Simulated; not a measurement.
Cr3Ir: reading a single point

```
CELL_PARAMETERS angstrom
4.62344 0.00000 0.00000
0.00000 4.62344 0.00000
0.00000 0.00000 4.62344
ATOMIC_POSITIONS crystal
Cr 0.25000 0.00000 0.50000
Cr 0.50000 0.75000 0.00000
Cr 0.75000 0.00000 0.50000
Cr 0.50000 0.25000 0.00000
Cr 0.00000 0.50000 0.75000
Cr 0.00000 0.50000 0.25000
Ir 0.00000 0.00000 0.00000
Ir 0.50000 0.50000 0.50000
```

The numbers come from plane-wave PAW DFT: PBE, no spin polarisation, 420 eV, 7×7×7 Γ-centred k points, fermi-dirac occupations (width 0.1 eV). Nothing was relaxed.

Task: Describe some of the short contacts.

Result: Cr–Cr at 2.31 Å: least valence density 0.49 e/Å³ and ELF 0.26 there. Cr–Ir at 2.58 Å: least valence density 0.42 e/Å³ and ELF 0.30 there. Both are smooth PAW fields, read partly inside the augmentation spheres.

Task: Is the cell too large or too small?

Result: The pressure is 4.1 GPa (compression positive), so with the atoms held at these fractions the cell would first expand.

Task: Is there a gap?

Result: It is a metal, with about 12 states/eV a cell as the mean within 0.25 eV of the Fermi level, mostly Cr d (80 %) and Ir d (16 %).

Task: Are the atoms at rest?

Result: The forces vanish by the symmetry of the sites.

Task: Which element gives electrons and which takes them?

Result: Bader charges in e: Cr +0.55, Ir -1.64. In the mean Cr gives up most and Ir takes most.

Task: Is it stable against the elements?

Result: -0.06 eV an atom against the elements' usual phases (free molecules for gases, crystals otherwise, with no correction for O₂ or N₂), so it is bound against them; other compounds may still compete. Relaxing would lower it.

Origin: a known structure type with other elements, at an estimated volume, so it need not be a known compound. Caveats: no spin polarisation, so a magnetic state may lie lower.

The run behind this (8 atoms in its input) needed 78 s (wall time) on one thread (processor not recorded). The program was a development build.
